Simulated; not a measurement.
**A free layer of Sc2CO2**

One table from this session's results is given with a row withheld; the runs are named, their logs left out.

Computed with an electronic-structure code (DFT PBE+D3(BJ), scalar-relativistic, plane waves, PAW, unless a step's input says otherwise).

2 further runs of the same task are left out: 2 set aside as unsound or not needed.

## The structure to begin with

Symmetry: P-3m1, No. 164, trigonal system. Conventional cell: a = 3.351 Å, b = 3.351 Å, c = 34.000 Å, α = 90.00°, β = 90.00°, γ = 120.00°. Sc (site symmetry 3m) has 3 O at 2.07 Å and 3 C at 2.34 Å as nearest neighbours. C (site symmetry -3m) is surrounded by 2 O at 2.04 Å and 6 Sc at 2.34 Å. O (site symmetry 3m) is surrounded by 1 C at 2.04 Å and 3 Sc at 2.07 Å.

As a file:

```cif
data_structure
_symmetry_space_group_name_H-M 'P-3m1'
_symmetry_Int_Tables_number 164
_cell_length_a 3.3508
_cell_length_b 3.3508
_cell_length_c 34.0000
_cell_angle_alpha 90.000
_cell_angle_beta 90.000
_cell_angle_gamma 120.000
_cell_volume 330.61
loop_
_atom_site_label
_atom_site_type_symbol
_atom_site_symmetry_multiplicity
_atom_site_Wyckoff_symbol
_atom_site_fract_x
_atom_site_fract_y
_atom_site_fract_z
_atom_site_occupancy
Sc1 Sc 2 d 0.33333 0.66667 0.53848 1
C1 C 1 b 0.00000 0.00000 0.50000 1
O1 O 2 c 0.00000 0.00000 0.56007 1
```

This is the layer as relaxed in an earlier run (-5662.6654 eV a cell), gap on the mesh 2.13 eV, ionisation potential 5.24 eV, electron affinity 3.11 eV.

The first run:

Along c the cell is not periodic, so the sheet has no images above or below.

The input, input.yaml:

```yaml
crystal:
  lattice:
    - [3.3508239679, 0.0, 0.0]
    - [-1.6754119839, 2.9018986798, 0.0]
    - [0.0, 0.0, 34.0]
  atoms:
    - { symbol: Sc, position: [0.3333333333, 0.6666666667, 0.5384806825] }
    - { symbol: Sc, position: [0.6666666667, 0.3333333333, 0.4615193175] }
    - { symbol: C, position: [0.0, 0.0, 0.5] }
    - { symbol: O, position: [0.0, 0.0, 0.560069893] }
    - { symbol: O, position: [0.0, 0.0, 0.439930107] }
  periodic: [true, true, false]
basis:
  ecutwfc: 420
kpoints:
  mp_grid: { grid: [9, 9, 1] }
  band_path:
    path:
      - [0, 0, 0]
      - [0.5, 0, 0]
      - [0.333333333333, 0.333333333333, 0]
      - [0, 0, 0]
    npoints: 16
hamiltonian:
  xc: pbe
  dispersion: d3bj
scf:
  occupations: { method: gaussian, width: 0.02 }
output:
  forces: true
  stress: true
  eigenvalues: true
  populations: true
  dos: { projected: true, de: 0.02, nscf_kmesh: { grid: [18, 18, 1] } }
  bader: true
```

Among the steps run: Electronic structure of the layer; Biaxial strain: +2 %; -2 % Biaxial strain; +4 % Biaxial strain; -4 % Biaxial strain; Biaxial strain: +7 %.

One table of the session follows, with a row left open; its other results are not shown here.

It belongs to the step «The sheet under biaxial strain». 

| strain (%) | energy (meV/cell) | thickness (Å) |
| --- | --- | --- |
| -4 | 301.7 | 4.194 |
| -2 | ? | ? |
| 0 | 0.0 | 4.085 |
| +2 | 67.6 | 4.046 |
| +4 | 260.1 | 4.015 |
| +7 | 748.1 | 3.979 |

Estimate the missing values for strain (%) = -2.

Worked estimate for «energy (meV/cell)». A straight line through the neighbours (-4, 301.7) and (0, 0.0) gives 301.7 + (0.0 − 301.7) × (-2 + 4) / (0 + 4) = 150.8; a parabola fitted to 3 rows on both sides gives 78.0.

**Answer.** energy (meV/cell): 72.9; thickness (Å): 4.133. In «energy (meV/cell)» the line misses by +77.9 and the parabola by +5.1.

Limits of these values: Warnings in the runs' records: stress scf threshold loose.

Run times: 8 of the runs behind this (inputs of 5 atoms) took 9.2 to 84 s of wall time each (median 32 s), on one thread (processor not recorded). Of these: PBE+D3(BJ) cell relaxation, 9.2 s; PBE+D3(BJ) relaxation (5 runs), 30 to 38 s each; PBE+D3(BJ) single point, 84 s. This isn't a like-for-like benchmark. The program was a development build.
